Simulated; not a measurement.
Se started on a Zn site in zincblende ZnSe, 64 atoms, charge +3

All numbers below come from an electronic-structure code, DFT, PBEsol, PAW, plane waves.

Command:

```sh
dft run in.yaml --threads 8 --pin off --max-ram 118750MiB --runs-dir r --events-out ev --progress --plain --backend cuda --devices 0, --max-vram 170GiB
```

The input less its lattice and atoms (starting moments on atoms near the defect: 1 μB in all):

```yaml
crystal:
  symmetry: { detect: false }
kpoints:
  mp_grid: { grid: [1, 1, 1], shift: [0.25, 0.25, 0.25] }
hamiltonian:
  xc: pbesol
total_charge: 3
magnetization:
  spin_polarized: true
scf:
  occupations: { method: fermi_dirac, width: 0.01 }
relax:
  f_tol: 0.03
  max_steps: 80
  escape_saddle: false
  adjacent_minimum: "off"
output:
  forces: true
  eigenvalues: true
  populations: true
  charged_corrections: { epsilon: 8.6 }
```

Start:

```xyz
64
Lattice="11.2667 0.0000 0.0000 0.0000 11.2667 0.0000 0.0000 0.0000 11.2667" Properties=species:S:1:pos:R:3 pbc="T T T"
Zn   11.2566   11.2657   11.2553
Zn   11.2590    0.0025    5.6314
Zn   11.2568    5.6222   11.2557
Zn   11.2338    5.6317    5.6439
Zn    5.6658   11.2578   11.2530
Zn    5.6262   11.2651    5.6439
Zn    5.6480    5.6786   11.2661
Zn    2.8350    2.8295    0.0057
Zn    2.8232    2.8443    5.6110
Zn    2.8126    8.4681    0.0017
Zn    2.8138    8.4419    5.6425
Zn    8.4338    2.8285   11.2433
Zn    8.4530    2.8069    5.6343
Zn    8.4408    8.4815    0.0143
Zn    8.4624    8.4377    5.6327
Zn    2.8153    0.0383    2.7807
Zn    2.7950    0.0201    8.4266
Zn    2.8073    5.6190    2.8097
Zn    2.8432    5.6651    8.4853
Zn    8.4475    0.0216    2.8495
Zn    8.4765    0.0226    8.4574
Zn    8.4658    5.6313    2.7968
Zn    8.4313    5.6743    8.4906
Zn   11.2361    2.8258    2.8324
Zn   11.2360    2.8530    8.4769
Zn    0.0226    8.4626    2.8343
Zn   11.2363    8.4241    8.4153
Zn    5.6239    2.8201    2.8378
Zn    5.6268    2.8488    8.4187
Zn    5.5873    8.4000    2.7920
Zn    5.5958    8.4346    8.4855
Se    5.6154    5.6411    5.5907
Se    1.4496    1.4219    1.4234
Se    1.4301    1.4208    7.0188
Se    1.3625    7.0327    1.4096
Se    1.3661    7.0510    7.0622
Se    7.0287    1.4075    1.3861
Se    7.0257    1.3938    7.0201
Se    7.0668    7.0551    1.4077
Se    7.0132    7.0616    7.0575
Se    4.2613    4.2154    1.4125
Se    4.2372    4.2267    7.0297
Se    4.2163    9.8798    1.3638
Se    4.2237    9.8507    7.0125
Se    9.8585    4.2389    1.3886
Se    9.8518    4.2301    7.0315
Se    9.8709    9.8932    1.3768
Se    9.8884    9.8745    7.0660
Se    4.2282    1.4198    4.2514
Se    4.2134    1.4140    9.8955
Se    4.2259    7.0326    4.2505
Se    4.2154    7.0644    9.8605
Se    9.8457    1.3782    4.2273
Se    9.8628    1.4498    9.8616
Se    9.8408    7.0252    4.1933
Se    9.8790    7.0363    9.8636
Se    1.4038    4.2103    4.2482
Se    1.4095    4.2294    9.8781
Se    1.4071    9.8647    4.2319
Se    1.4022    9.8561    9.8782
Se    7.0376    4.2295    4.2208
Se    7.0443    4.2376    9.8769
Se    7.0706    9.9136    4.2270
Se    7.0253    9.8695    9.8835
```

Steps:

| step | energy less the first (eV) | largest force component (eV/Å) |
| --- | --- | --- |
| start | 0.000 | 1.012 |
| 1 | -0.995 | 0.249 |
| 2 | -1.073 | 0.127 |
| 3 | -1.082 | 0.020 |

A structure on the way, about -1.00 eV from the start:

```
Zn Se
1.0
    11.26675    0.00000    0.00000
     0.00000   11.26675    0.00000
     0.00000    0.00000   11.26675
Zn Se
31 33
Direct
  0.99924 0.99859 0.99986
  0.99980 0.00044 0.49952
  0.99983 0.49970 0.99952
  0.99880 0.50043 0.50121
  0.50188 0.99951 0.99906
  0.49982 0.00001 0.50093
  0.50128 0.50223 0.00057
  0.25008 0.24887 0.99998
  0.24560 0.24706 0.49596
  0.24823 0.75462 0.00012
  0.24528 0.75674 0.50456
  0.74951 0.24902 0.99886
  0.75497 0.24453 0.50472
  0.75059 0.75399 0.00158
  0.75455 0.75476 0.49548
  0.24771 0.00384 0.24631
  0.24665 0.00181 0.74998
  0.24522 0.49679 0.24508
  0.24591 0.50567 0.75747
  0.74958 0.99984 0.25209
  0.75268 0.00165 0.75102
  0.75686 0.50407 0.24442
  0.75314 0.49850 0.75650
  0.99929 0.25012 0.24984
  0.99773 0.25129 0.75267
  0.00219 0.75223 0.24966
  0.99937 0.74956 0.74818
  0.49606 0.24657 0.24658
  0.50225 0.24689 0.75337
  0.50161 0.75351 0.24405
  0.49415 0.75368 0.75599
  0.49900 0.50004 0.49714
  0.12400 0.12577 0.12404
  0.12363 0.12587 0.62589
  0.12398 0.62644 0.12374
  0.12328 0.62566 0.62527
  0.62563 0.12394 0.12440
  0.62431 0.12294 0.62571
  0.62661 0.62645 0.12369
  0.63061 0.63313 0.63175
  0.37519 0.37513 0.12335
  0.36699 0.36811 0.63397
  0.37348 0.87714 0.12411
  0.37453 0.87729 0.62565
  0.87574 0.37336 0.12320
  0.87552 0.37533 0.62513
  0.87564 0.87681 0.12508
  0.87614 0.87587 0.62648
  0.37470 0.12370 0.37510
  0.37355 0.12413 0.87553
  0.36826 0.63429 0.36959
  0.37367 0.62667 0.87816
  0.87521 0.12366 0.37323
  0.87580 0.12558 0.87588
  0.87668 0.62581 0.37376
  0.87569 0.62703 0.87578
  0.12357 0.37501 0.37532
  0.12467 0.37367 0.87644
  0.12489 0.87681 0.37312
  0.12324 0.87544 0.87433
  0.63458 0.36775 0.36696
  0.62471 0.37468 0.87662
  0.62388 0.87654 0.37400
  0.62580 0.87598 0.87486
```

End:

```
Zn Se
1.0
    11.26675    0.00000    0.00000
     0.00000   11.26675    0.00000
     0.00000    0.00000   11.26675
Zn Se
31 33
Cartesian
  11.2650 0.0051 0.0030
  11.2630 0.0053 5.6250
  11.2605 5.6332 11.2651
  0.0056 5.6425 5.6380
  5.6279 0.0048 11.2625
  5.6322 0.0175 5.6375
  5.6355 5.6440 0.0117
  2.8145 2.8178 0.0155
  2.7725 2.7831 5.5977
  2.7995 8.4764 0.0028
  2.7493 8.5301 5.6984
  8.4588 2.8077 0.0025
  8.5176 2.7605 5.6969
  8.4573 8.4698 0.0052
  8.5052 8.5158 5.5447
  2.8138 0.0261 2.8126
  2.7964 0.0133 8.4658
  2.7702 5.6003 2.7728
  2.7462 5.7052 8.5264
  8.4600 0.0105 2.8071
  8.4571 0.0097 8.4561
  8.5201 5.7031 2.7511
  8.5041 5.5563 8.5121
  0.0118 2.8215 2.8129
  11.2658 2.8125 8.4677
  0.0051 8.4706 2.8062
  11.2636 8.4619 8.4555
  5.5973 2.7862 2.7792
  5.6897 2.7602 8.5176
  5.6910 8.5266 2.7514
  5.5433 8.5161 8.5083
  5.6222 5.6386 5.6280
  1.4009 1.4114 1.4036
  1.3929 1.4071 7.0456
  1.3965 7.0523 1.3964
  1.3921 7.0482 7.0422
  7.0421 1.4048 1.4006
  7.0399 1.4012 7.0430
  7.0417 7.0508 1.3939
  7.0708 7.0818 7.0736
  4.2245 4.2319 1.4045
  4.1344 4.1513 7.1733
  4.2071 9.8748 1.4000
  4.2129 9.8904 7.0414
  9.8613 4.2133 1.3995
  9.8770 4.2249 7.0418
  9.8549 9.8631 1.4047
  9.8449 9.8541 7.0413
  4.2245 1.4133 4.2267
  4.2072 1.4061 9.8644
  4.1318 7.1808 4.1370
  4.2146 7.0464 9.8839
  9.8630 1.4099 4.2090
  9.8539 1.4033 9.8575
  9.8804 7.0455 4.2172
  9.8440 7.0524 9.8499
  1.4002 4.2324 4.2257
  1.3991 4.2140 9.8689
  1.4019 9.8750 4.2077
  1.3931 9.8621 9.8537
  7.1711 4.1512 4.1425
  7.0336 4.2221 9.8804
  7.0327 9.8866 4.2175
  7.0444 9.8539 9.8452
```

The calculation finished and met its thresholds.

Time: 8.7 s of wall time on one NVIDIA GB200 with 8 processor threads, on a host shared with other runs; peak host memory 2.2 GiB.

(1) How much energy did the relaxation gain, and which atom moved most?

The moment started at 1 μB and ended at 0.3 μB; no other spin state is shown. The one k point has no symmetry partners, which can distort the end along one axis.

## Answers

(1) 1.08 eV in 3 steps, from a start with small random displacements; atom 51 (Se) moved 0.21 Å, the median atom 0.04 Å (drift of the whole cell removed).
